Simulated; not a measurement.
**YP: a single-point run**

Aim: a sound single-point run of YP. The structure is shown as the input types it.

Computed with an electronic-structure code (density functional or hybrid calculation with the settings of its input, plane waves (as first typed), unless a step's input says otherwise).

1 further run of the same task is left out (it didn't finish).

## 1. The system as given

The structure is cubic, space group Fm-3m (No. 225). The conventional cell has a = 5.684 Å, b = 5.684 Å, c = 5.684 Å, α = 90.00°, β = 90.00°, γ = 90.00°. Around Y (site symmetry m-3m) lie 6 P at 2.84 Å. P (site symmetry m-3m) has 6 Y at 2.84 Å as nearest neighbours.

Structure file:

```cif
data_structure
_symmetry_space_group_name_H-M 'Fm-3m'
_symmetry_Int_Tables_number 225
_cell_length_a 5.6839
_cell_length_b 5.6839
_cell_length_c 5.6839
_cell_angle_alpha 90.000
_cell_angle_beta 90.000
_cell_angle_gamma 90.000
_cell_volume 183.63
loop_
_atom_site_label
_atom_site_type_symbol
_atom_site_symmetry_multiplicity
_atom_site_Wyckoff_symbol
_atom_site_fract_x
_atom_site_fract_y
_atom_site_fract_z
_atom_site_occupancy
Y1 Y 4 a 0.00000 0.00000 0.00000 1
P1 P 4 b 0.50000 0.00000 0.00000 1
```

## 2. Running it

input.yaml

```yaml
crystal:
  lattice:
    - [0.0, 2.8419402559, 2.8419402559]
    - [2.8419402559, 0.0, 2.8419402559]
    - [2.8419402559, 2.8419402559, 0.0]
  atoms:
    - { symbol: "Y", position: [0.0, 0.0, 0.0] }
    - { symbol: P, position: [0.5, 0.5, 0.5] }
kpoints:
  mp_grid: { grid: [6, 6, 6] }
hamiltonian:
  xc: pbesol
scf:
  occupations: { method: fermi_dirac, width: 0.02 }
  n_extra_bands: 4
  max_iter: 93
output:
  forces: true
  stress: true
  eigenvalues: true
basis:
  ecutwfc: 40
```

Run with:

```bash
$ dft run input.yaml --threads 4 --pin off --max-ram 3686MiB --backend cpu --events-out ev --progress --plain --runs-dir out
```

Q: Will this input give a usable result? If not, why, and what should change?

This run ends as converged, with warnings (cutoff below recommended). It gives a pressure of -594 GPa, which is large.

In the input, basis.ecutwfc is 40. The basis cutoff is far too low: the plane waves can't represent the orbitals near the cores. The potentials' recommended cutoff is 420 eV.

The test: delete basis.ecutwfc (the default then holds).

Of two timed runs behind this (inputs of 2 atoms), the shorter took 0.26 s of wall time and the longer 0.4 s, on 4 threads of Arm Neoverse V1. Among them: PBEsol single point, 0.4 s. The hosts were shared with other jobs. The program was a development build.
